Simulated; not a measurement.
The calculation used an electronic-structure code, DFT PBE, scalar-relativistic, plane waves, PAW. All cells share a 420 eV cutoff and Γ-centred k meshes spaced at most about 0.3 Å⁻¹ (about 0.25 or finer for metals, 2π included). No spin polarisation.

These are static total energies at zero pressure.

Task: Order these relaxed structures of YHf2Ge3 by energy, lowest first, with the energy over the lowest of them.
A.

```xyz
6
Lattice="3.0136 -4.7692 0.0000 3.0136 4.7692 0.0000 0.0000 0.0000 4.5017" Properties=species:S:1:pos:R:3 pbc="T T T"
Y     3.0136    0.0000    0.0000
Hf    1.5068    2.3846    2.2509
Hf    1.5068   -2.3846    2.2509
Ge    3.0136    3.0004    0.0000
Ge    3.0136   -3.0004    0.0000
Ge    0.0000    0.0000    2.2509
```

B.

```xyz
6
Lattice="5.8271 0.0000 0.0000 -2.9135 5.0464 0.0000 0.0000 0.0000 4.3779" Properties=species:S:1:pos:R:3 pbc="T T T"
Y     0.0000    0.0000    0.0000
Hf    0.0000    3.3643    0.0000
Hf    2.9135    1.6821    0.0000
Ge    2.9135    0.0000    2.1889
Ge    1.4568    2.5232    2.1889
Ge   -1.4568    2.5232    2.1889
```

Result: B (0 meV/atom), A (41 meV/atom). Forms: B P6/mmm; A Cmmm. Counting Ge atoms around Hf and Y (those within 1.25 times the shortest such distance or 1.15 times the sum of covalent radii, 1.27 where that leaves under three; a plus sign parts nearer from farther groups): B has Y 12, Hf 6; A has Y 2+4, Hf 6. Both come from invented guesses.

These runs have no spin–orbit coupling, which can matter for Hf. Cells relaxed within their symmetry can be saddle points. Some candidate types were left out of the draw beforehand, so a known form may be missing.
